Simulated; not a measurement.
**Property card for Cd₅HgSe₆**

Level of theory: DFT PBE, scalar-relativistic, plane waves, PAW.

Cutoff 420 eV; k points 12×12×2 on the computed 12-atom cell (Γ-centred); Gaussian smearing, width 0.01 eV; no spin polarisation.

The structure is relaxed at this level of theory with its symmetry kept, and needn't be the ground state of this composition.

```
CELL_PARAMETERS angstrom
4.39074 0.00000 0.00000
-2.19537 3.80250 0.00000
0.00000 0.00000 21.50052
ATOMIC_POSITIONS crystal
Cd 0.33333 0.66667 0.00095
Cd 0.33333 0.66667 0.66865
Cd 0.66667 0.33333 0.16698
Cd 0.66667 0.33333 0.50237
Cd 0.66667 0.33333 0.83479
Hg 0.33333 0.66667 0.33536
Se 0.33333 0.66667 0.12604
Se 0.33333 0.66667 0.46145
Se 0.33333 0.66667 0.79373
Se 0.66667 0.33333 0.29226
Se 0.66667 0.33333 0.62755
Se 0.66667 0.33333 0.95987
```

Q: Formation energy from the elements' standard states (uncorrected)?

A: -0.561 eV/atom.

Q: Kohn–Sham band gap?

A: 0.14 eV, direct at Γ.

Q: Orbital (Löwdin) character of the top 1 eV of the valence band?

A: Se 4p 90 %.

Q: Orbital (Löwdin) character of the lowest 1 eV of the conduction band?

A: Se 4p 40 %, Cd 5s 27 %, Hg 6s 18 %, Se 4s 11 %.

Q: Electron masses at the edge by direction of the standard setting (m_e; one valley, along these axes only; no spin-orbit coupling)?

A: x: 0.027; y: 0.027; z: 0.036.

Q: Hole masses at the edge by direction of the standard setting (m_e; one valley, along these axes only; no spin-orbit coupling)?

A: x: 1.2, 0.033; y: 1.2, 0.033; z: 6.9, 6.9.

Spin-orbit coupling is left out, which matters for the bands of heavy elements.

The cell was found from a structure generator's guess, not taken from experiment. Kohn–Sham gaps at this level usually fall short of measured ones. Löwdin shares on free-atom orbitals overweight diffuse shells in the empty bands.

Wall times with 12 atoms in the input, where recorded: PBE cell relaxation, 2.6 min; PBE single point, 5.8 min. They ran on 4 threads of Arm Neoverse V1. Launch command: `dft run input.yaml --threads 4 --pin off --max-ram 8192MiB --backend cpu --events-out ev --progress --plain --runs-dir out`. Each time covers all that its run computed. The hosts were shared, so the times are rough. The program was a development build.
